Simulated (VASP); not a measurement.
Crystal: As2O3.

```
As O
1.0
     0.00000    5.53672    5.53672
     5.53672    0.00000    5.53672
     5.53672    5.53672    0.00000
As O
8 12
Direct
  0.39559 0.39559 0.39559
  0.43677 0.85441 0.85441
  0.39559 0.39559 0.81323
  0.85441 0.43677 0.85441
  0.81323 0.39559 0.39559
  0.85441 0.85441 0.85441
  0.39559 0.81323 0.39559
  0.85441 0.85441 0.43677
  0.92772 0.57228 0.57228
  0.32228 0.67772 0.32228
  0.57228 0.92772 0.92772
  0.67772 0.32228 0.67772
  0.57228 0.92772 0.57228
  0.32228 0.32228 0.67772
  0.92772 0.57228 0.92772
  0.67772 0.67772 0.32228
  0.32228 0.67772 0.67772
  0.57228 0.57228 0.92772
  0.67772 0.32228 0.32228
  0.92772 0.92772 0.57228
```

The cell comes from a database or a generator and needn't be the stable form of this composition.

Base run:

- Program: VASP 6.6.1
- Functional: r2SCAN
- Potentials or basis: VASP PAW PBE potentials, release 64 (As, O)
- Cutoff: 520 eV
- k mesh: 3 × 3 × 3
- Occupations: fermi-dirac, width 0.02 eV
- Spin: no spin polarisation

Its results: band gap on the k mesh 4.53 eV, indirect (least direct gap 4.61 eV); pressure -2.7 GPa; largest force 0.509 eV/Å.

Question: The run is repeated on the same cell with these changes: functional from r2SCAN to PBEsol. What comes out?

Answer: Band gap on the k mesh 4.05 eV, indirect (least direct gap 4.13 eV); pressure -0.7 GPa; largest force 0.079 eV/Å.

r2SCAN gives the wider gap, since meta-GGAs in the generalised Kohn-Sham scheme recover part of the derivative discontinuity.

Caveats: the PAW data sets were made with another functional, which shifts forces and pressure a little; an odd mesh through Γ misses points on the zone boundary, where band edges often lie.

Run times: of two timed runs behind this (inputs of 20 atoms), the shorter needed 1.7 min of wall time and the longer 6.5 min, on one MPI rank of Intel Xeon 6975P-C (Granite Rapids). Launch command: `mpirun -np 1 vasp_std > vasp.out`. The hosts were shared with other jobs, which can slow a run.
